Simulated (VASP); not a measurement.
SnBrCl3:

```xyz
10
Lattice="7.1679 0.0000 0.0000 -3.5839 6.2076 0.0000 0.0000 0.0000 6.0695" Properties=species:S:1:pos:R:3 pbc="T T T"
Sn    0.0000    0.0000    0.0000
Sn    0.0000    0.0000    3.0348
Br    0.0000    4.1384    4.5522
Br    3.5839    2.0692    1.5174
Cl    5.4546    0.9892    4.5522
Cl    1.8706    5.2184    1.5174
Cl    0.0000    1.9784    1.5174
Cl    3.5839    4.2292    4.5522
Cl   -1.8706    5.2184    1.5174
Cl    1.7133    0.9892    4.5522
```

The cell was built by a generator and needn't be a form met in nature.

```yaml
Program: VASP 6.6.1
Task: relaxation of cell and atoms
Functional: PBE
Potentials_or_basis: VASP PAW PBE potentials, release 64 (Sn_d, Br, Cl)
Cutoff: 520 eV
k_mesh: 3 × 3 × 3
Occupations: gaussian, width 0.15 eV
Spin: no spin polarisation
```

At the start: pressure 4.4 GPa; volume 27.01 Å³/atom.

Problem. How do energy, volume and symmetry change on relaxing?

Solution. Over 9 steps the energy falls by 50.4 meV/atom and the volume is 30.51 Å³/atom (+13.0 %); space group P6_3/mmc (No. 194, to 0.05 Å).

The path:
| step | energy change (eV) | largest force (eV/Å) | pressure (GPa) | volume (Å³) |
| --- | --- | --- | --- | --- |
| 1 | 0.0000 | 0.4743 | 4.38 | 270.06 |
| 2 | -0.4472 | 0.2932 | -0.07 | 299.88 |
| 3 | -0.4474 | 0.3133 | -0.34 | 299.61 |
| 4 | -0.4467 | 0.2636 | 0.03 | 298.01 |
| 5 | -0.4471 | 0.2811 | 0.00 | 298.59 |
| 6 | -0.4800 | 0.1894 | 0.11 | 299.47 |
| 7 | -0.4926 | 0.0408 | 0.43 | 300.60 |
| 8 | -0.4929 | 0.0604 | 0.42 | 300.48 |
| 9 | -0.5036 | 0.0595 | 0.05 | 305.05 |

Final structure:
```yaml
crystal:
  lattice:
    - [7.32249, 0.00000, 0.00000]
    - [-3.66124, 6.34146, 0.00000]
    - [0.00000, 0.00000, 6.56941]
  atoms:
    - { symbol: Sn, position: [0.00000, 0.00000, 0.00000] }
    - { symbol: Sn, position: [0.00000, 0.00000, 0.50000] }
    - { symbol: Br, position: [0.33333, 0.66667, 0.75000] }
    - { symbol: Br, position: [0.66667, 0.33333, 0.25000] }
    - { symbol: Cl, position: [0.84180, 0.15820, 0.75000] }
    - { symbol: Cl, position: [0.68361, 0.84180, 0.25000] }
    - { symbol: Cl, position: [0.15820, 0.31639, 0.25000] }
    - { symbol: Cl, position: [0.84180, 0.68361, 0.75000] }
    - { symbol: Cl, position: [0.15820, 0.84180, 0.25000] }
    - { symbol: Cl, position: [0.31639, 0.15820, 0.75000] }
```

Cost: the PBE cell relaxation behind this (10 atoms in its input) took 2.6 min (wall time) on one MPI rank of Intel Xeon Platinum 8488C (Sapphire Rapids). Command: `mpirun -np 1 vasp_std > vasp.out`. The host was shared, so the time is rough.
